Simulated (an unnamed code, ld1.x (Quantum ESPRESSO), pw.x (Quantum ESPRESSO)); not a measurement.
Equation-of-state test of one RRKJ potential (Re)

- Element: rhenium (Re)
- Generator: ld1.x (Quantum ESPRESSO) 7.5
- Type: norm-conserving RRKJ (Kleinman–Bylander form)
- Functional: PBE
- Relativity: scalar-relativistic
- Frozen core: [Xe] 4f14
- Valence charge: 7
- Reference configuration: 5d4 6s0 6p0 (charge +3)
- Partial waves: 6p (bound, empty): rc 2.25 bohr; 5d (bound): rc 1.60 bohr; 6s (bound, empty): rc 1.90 bohr
- Local potential: the s channel
- Core correction: a·sin(br)/r model core, default radius (core density twice the valence density)
- rho0: 0.001

Atomic tests: cutoffs needed: 55 Ry and 70 Ry (the cutoffs (Ry, on a coarse ladder) from which the occupation-weighted sum of valence levels, in a spherical-Bessel basis at the reference potential, stays within 10 and 1 mRy of its value at 400 Ry); ghost test: no extra level below or beside the all-electron valence levels (p, d, s, f tested) (spherical-Bessel basis up to 400 Ry, 20 bohr box); largest excitation error: -362 meV (all-electron minus pseudo) for 5d6 6s0 6p0, out of 7 test configurations.

Crystal test: bcc Re in pw.x 7.5, no spin, 15³ k-points, Fermi–Dirac smearing 0.01 Ry, cutoffs 85/340 Ry. The reference is all-electron LAPW (unnamed code) with the same functional, mesh and smearing; V0 and B0 come from Birch–Murnaghan fits to the pressures at five volumes. Errors are pseudo minus all-electron; Δ is the rms difference of the E(V) curves that follow from these fits, minima aligned, over ±6 % about the mean V0. Mesh and smearing are coarse, so the numbers serve the comparison and aren't converged zero-temperature values; the lattice is a test structure that the element need not adopt.

All-electron: a0 = 3.115 Å (V0 = 15.12 Å³/atom), B0 = 350.4 GPa.

How far does the potential miss the all-electron equation of state?

mean pressure error (GPa): +5.75; a0 (Å): 3.131; a0 error (%): +0.49; B0 error (%): +2.9; Δ (meV/atom): 17.9. This is a poor potential for the solid. The logarithmic derivative shows an extra or strongly shifted pseudo pole above the reference energy (s near -0.57 Ry).

```json
{"V (Å³/atom)": "14.327", "P all-electron (GPa)": "21.30", "P pseudo (GPa)": "29.03"}
{"V (Å³/atom)": "14.704", "P all-electron (GPa)": "10.39", "P pseudo (GPa)": "16.98"}
{"V (Å³/atom)": "15.081", "P all-electron (GPa)": "0.89", "P pseudo (GPa)": "6.49"}
{"V (Å³/atom)": "15.458", "P all-electron (GPa)": "-7.39", "P pseudo (GPa)": "-2.62"}
{"V (Å³/atom)": "15.835", "P all-electron (GPa)": "-14.60", "P pseudo (GPa)": "-10.54"}
```

At the middle volume, how do free energy and pressure move when the wave cutoff is lowered (ecutrho kept at four times it)?

```tsv
cutoff (Ry)	shift of F (meV/atom)	shift of P (GPa)
38	+495.3	-1.15
51	+214.9	-7.62
68	+11.1	-1.08
```

The run at the middle volume (120 k-points, 13 iterations) took about 33 s on one core of a shared host (Neoverse-V1, 32 threads, 247 GiB, load 26).
